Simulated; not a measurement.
Method: DFT PBE, scalar-relativistic, plane waves, PAW. Settings: cutoff 420 eV, Γ-centred meshes spaced at most about 0.3 Å⁻¹, and about 0.25 Å⁻¹ or finer for metals (2π included), Gaussian smearing. No spin polarisation.

These are static total energies at zero pressure.

Two forms of Cd3Cl3O were relaxed alike.

A.

```cif
data_structure
_symmetry_space_group_name_H-M 'Pm-3m'
_symmetry_Int_Tables_number 221
_cell_length_a 5.3534
_cell_length_b 5.3534
_cell_length_c 5.3534
_cell_angle_alpha 90.000
_cell_angle_beta 90.000
_cell_angle_gamma 90.000
_cell_volume 153.42
loop_
_atom_site_label
_atom_site_type_symbol
_atom_site_symmetry_multiplicity
_atom_site_Wyckoff_symbol
_atom_site_fract_x
_atom_site_fract_y
_atom_site_fract_z
_atom_site_occupancy
Cd1 Cd 3 d 0.50000 0.00000 0.00000 1
Cl1 Cl 3 c 0.00000 0.50000 0.50000 1
O1 O 1 a 0.00000 0.00000 0.00000 1
```

B.

```cif
data_structure
_symmetry_space_group_name_H-M 'R3m:H'
_symmetry_Int_Tables_number 160
_cell_length_a 7.8232
_cell_length_b 7.8232
_cell_length_c 9.3848
_cell_angle_alpha 90.000
_cell_angle_beta 90.000
_cell_angle_gamma 120.000
_cell_volume 497.42
loop_
_atom_site_label
_atom_site_type_symbol
_atom_site_symmetry_multiplicity
_atom_site_Wyckoff_symbol
_atom_site_fract_x
_atom_site_fract_y
_atom_site_fract_z
_atom_site_occupancy
Cd1 Cd 9 b 0.14670 0.85330 0.36208 1
Cl1 Cl 9 b 0.16767 0.33534 0.81802 1
O1 O 3 a 0.00000 0.00000 0.46119 1
```

Question: Which form is favoured at zero pressure, and by what margin per atom?

Answer: B is lower, by 61 meV/atom. A has space group Pm-3m (No. 221), 21.9 Å³/atom and no gap on its mesh; B has space group R3m (No. 160), 23.7 Å³/atom and no gap. Counting Cl or O atoms around Cd (for each partner element, those within 1.25 times its shortest distance or 1.15 times the sum of covalent radii, where it is the nearest in units of that sum or under 1.3; a plus sign parts groups by distance over the sum of covalent radii), A has Cd 4+2 and B has Cd 5. The lower one is the more open, so pressure narrows the difference. Origin: A, invented; B, invented, then shaken at random and relaxed again. Shaken at random and relaxed again, A falls into B, 61 meV/atom lower, so it is a saddle point or a shallow minimum.

In Pm-3m, R3m an odd number of electrons in the primitive cell allows no gap without spin; a larger cell or a magnetic state could open one. A magnetic state wasn't ruled out in cells without spin, among them Pm-3m, R3m. Cells without such a test can be saddle points.
